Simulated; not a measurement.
**From formation energies to a reaction energy: Mo4W**

These are results of DFT PBE, scalar-relativistic, plane waves, PAW, not measurements. All cells share a 420 eV cutoff and Γ-centred k meshes spaced at most about 0.3 Å⁻¹ (about 0.25 or finer for metals, 2π included). No spin polarisation.

The zero of energy is the elements' standard structures at the same level; no fitted shifts are applied.

All energies are static (0 K, no zero-point motion). These runs have no spin–orbit coupling, which can matter for W.

A trial structure of Mo4W (reached from: Mo and W ordered on fcc sites; relaxed: space group R-3m (No. 166), a = 3.004 Å, c = 31.263 Å) has a formation energy of 0.379 eV/atom. At its composition the lowest mixture among the elements and 1 reference phase computed alike (others may be missing) consists of these:

| phase | source | ΔE_f (eV/atom) |
| --- | --- | --- |
| Mo (solid) | element | 0.000 |
| MoW (Cmmm) | Materials Project | -0.002 |

Question: Write the balanced decomposition and find its energy per atom, per formula unit and per mole of formula units.

Answer: Balancing Mo and W gives Mo4W → 3 Mo + MoW. The left side holds 5 atoms, and the products take 3/5 (Mo) and 2/5 (MoW) of them. The mixture therefore lies at 3/5 × (0.000) + 2/5 × (-0.002) = -0.001 eV/atom. The reaction energy is -0.001 − (0.379) = -0.380 eV/atom. Times 5 atoms that is -1.900 eV per Mo4W, and times 96.485 it is -183 kJ per mole of Mo4W. Decomposition is downhill, so the trial structure is unstable against this mixture.
